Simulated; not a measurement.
The elements of this relaxed trial crystal are hidden behind letters.

```
lattice vectors (Å)
   4.1440    0.0000    0.0000
   0.0000    4.1440    0.0000
   0.0000    0.0000    5.9459
fractional positions
X 0.5000 0.0000 0.7392
X 0.5000 0.0000 0.2608
X 0.0000 0.5000 0.7392
X 0.0000 0.5000 0.2608
Z 0.0000 0.0000 0.5000
Z 0.0000 0.0000 0.0000
Z 0.5000 0.5000 0.5000
Q 0.5000 0.5000 0.0000
```

All numbers below come from an electronic-structure code, DFT PBE, scalar-relativistic, plane waves, PAW. The final run on the 8-atom cell used 420 eV, a Γ-centred 10×10×6 mesh, 0.10 eV smearing and no spin polarisation.

- Space group: P4/mmm (No. 123)
- Conventional cell: a = 4.144 Å, c = 5.946 Å
- Volume per atom: 12.76 Å³
- Density: 6.35 g/cm³
- Formation energy: −0.68 eV/atom
- Gap on the 10×10×6 mesh of the 8-atom cell: 0 eV (a metal)

Energies are uncorrected and count from the elements' standard states at the same level.

Q: X is a p-block element of period 3, Z is a d-block element of period 4 and Q is a d-block element of period 5. Which elements are they?

A: X = Al, Z = Ni, Q = Pd, so the formula is Al4Ni3Pd. Density times volume gives a mean mass of 6.35 × 12.76/1.6605 = 48.8 u per atom, and this set has 48.8 u. Around Al lie 6 Ni at 2.51–2.59 Å, 2 Pd at 2.59 Å, 5 Al at 2.84–2.93 Å and 1 Al at 3.10 Å; around Ni on its first site lie 8 Al at 2.51 Å and 6 Ni at 2.93–2.97 Å; Pd is surrounded by 8 Al at 2.59 Å and 6 Ni at 2.93–2.97 Å; 2 more sites not described. Other sets within the hints have nearly the same mass, so mass alone doesn't settle it; this one was computed.

Trial moments died out on the coarse mesh, so the last step has no spin; another magnetic start might hold. A structure relaxed within its symmetry needn't be a true minimum. Another cell of Al4Ni3Pd relaxed alike, in P4/mmm, lies 15 meV/atom lower, so this cell isn't the stable form at this level.

Wall-clock times with 8 atoms in the input, where recorded: PBE single point, 33 s; PBE cell relaxation (3 runs), 2.1 to 2.6 min each. They ran on one thread of Arm Neoverse V2. Launch command: `dft run input.yaml --threads 1 --pin off --max-ram 2560MiB --backend cpu --events-out ev --progress --plain --runs-dir out`. This isn't a like-for-like benchmark. The hosts were shared with other jobs. The program was a development build.
